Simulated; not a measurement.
Computed with an electronic-structure code, DFT PBE, scalar-relativistic, plane waves, PAW. Settings: cutoff 420 eV, Γ-centred meshes spaced at most about 0.3 Å⁻¹, and about 0.25 Å⁻¹ or finer for metals (2π included), Gaussian smearing. No spin polarisation.

All energies are static (0 K, no zero-point motion).

Two relaxed structures of La₄YO:

A.

```
La Y O
1.0
     1.85833    1.07291   15.41852
    -1.85833    1.07291   15.41852
     0.00000   -2.14581   15.41852
La Y O
4 1 1
Direct
  0.80264 0.80264 0.80264
  0.19736 0.19736 0.19736
  0.60382 0.60382 0.60382
  0.39618 0.39618 0.39618
  0.00000 0.00000 0.00000
  0.50000 0.50000 0.50000
```

B.

```
La Y O
1.0
    -4.39067    4.39067    2.35507
     4.39067   -4.39067    2.35507
     4.39067    4.39067   -2.35507
La Y O
4 1 1
Direct
  0.59543 0.21934 0.81476
  0.40457 0.78066 0.18524
  0.21934 0.40457 0.62391
  0.78066 0.59543 0.37609
  0.00000 0.00000 0.00000
  0.50000 0.50000 0.00000
```

Question: Which would you expect to be lower, and how large is the difference?

Answer: B is lower, by 58 meV/atom. A has space group R-3m (No. 166), 30.7 Å³/atom and no gap on its mesh; B has space group I4/m (No. 87), 30.3 Å³/atom and no gap. Counting La or Y atoms around O (for each partner element, those within 1.25 times its shortest distance or 1.15 times the sum of covalent radii, where it is the nearest in units of that sum or under 1.3), A and B both have O 6. Both come from invented guesses.

A magnetic state wasn't ruled out in cells without spin, among them R-3m, I4/m. Cells relaxed within their symmetry can be saddle points.
